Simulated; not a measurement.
Method: DFT PBE, scalar-relativistic, plane waves, PAW. Settings: cutoff 420 eV, Γ-centred meshes spaced at most about 0.3 Å⁻¹, and about 0.25 Å⁻¹ or finer for metals (2π included), Gaussian smearing. No spin polarisation.

All energies are static (0 K, no zero-point motion).

**Question.** Order these relaxed structures of SrAl2O2 by energy, lowest first, with the energy over the lowest of them.
A.

```cif
data_structure
_symmetry_space_group_name_H-M 'Cmmm'
_symmetry_Int_Tables_number 65
_cell_length_a 4.1348
_cell_length_b 13.1440
_cell_length_c 3.1905
_cell_angle_alpha 90.000
_cell_angle_beta 90.000
_cell_angle_gamma 90.000
_cell_volume 173.40
loop_
_atom_site_label
_atom_site_type_symbol
_atom_site_symmetry_multiplicity
_atom_site_Wyckoff_symbol
_atom_site_fract_x
_atom_site_fract_y
_atom_site_fract_z
_atom_site_occupancy
Sr1 Sr 2 b 0.50000 0.00000 0.00000 1
Al1 Al 4 j 0.00000 0.18764 0.50000 1
O1 O 4 i 0.00000 0.11399 0.00000 1
```

B.

```cif
data_structure
_symmetry_space_group_name_H-M 'P4/mmm'
_symmetry_Int_Tables_number 123
_cell_length_a 3.7933
_cell_length_b 3.7933
_cell_length_c 6.9995
_cell_angle_alpha 90.000
_cell_angle_beta 90.000
_cell_angle_gamma 90.000
_cell_volume 100.72
loop_
_atom_site_label
_atom_site_type_symbol
_atom_site_symmetry_multiplicity
_atom_site_Wyckoff_symbol
_atom_site_fract_x
_atom_site_fract_y
_atom_site_fract_z
_atom_site_occupancy
Sr1 Sr 1 a 0.00000 0.00000 0.00000 1
Al1 Al 2 e 0.00000 0.50000 0.50000 1
O1 O 1 b 0.00000 0.00000 0.50000 1
O2 O 1 c 0.50000 0.50000 0.00000 1
```

C.

```cif
data_structure
_symmetry_space_group_name_H-M 'I4/mmm'
_symmetry_Int_Tables_number 139
_cell_length_a 3.9516
_cell_length_b 3.9516
_cell_length_c 12.3335
_cell_angle_alpha 90.000
_cell_angle_beta 90.000
_cell_angle_gamma 90.000
_cell_volume 192.59
loop_
_atom_site_label
_atom_site_type_symbol
_atom_site_symmetry_multiplicity
_atom_site_Wyckoff_symbol
_atom_site_fract_x
_atom_site_fract_y
_atom_site_fract_z
_atom_site_occupancy
Sr1 Sr 2 a 0.00000 0.00000 0.00000 1
Al1 Al 4 d 0.00000 0.50000 0.25000 1
O1 O 4 e 0.00000 0.00000 0.24163 1
```

**Answer.** A (0 meV/atom), C (641 meV/atom), B (822 meV/atom). Forms: A Cmmm; C I4/mmm; B P4/mmm. Counting O atoms around Al and Sr (those within 1.25 times the shortest such distance or 1.15 times the sum of covalent radii): A has Sr 4, Al 2; C has Sr 2, Al 4; B has Sr 4, Al 2. Origin: A, invented, then shaken at random and relaxed again; B and C, invented.

A magnetic state wasn't ruled out in cells without spin, among them Cmmm, I4/mmm, P4/mmm. Cells relaxed within their symmetry can be saddle points. Some structure types and database cells were kept out of the candidates from the start, so a known form may be missing.
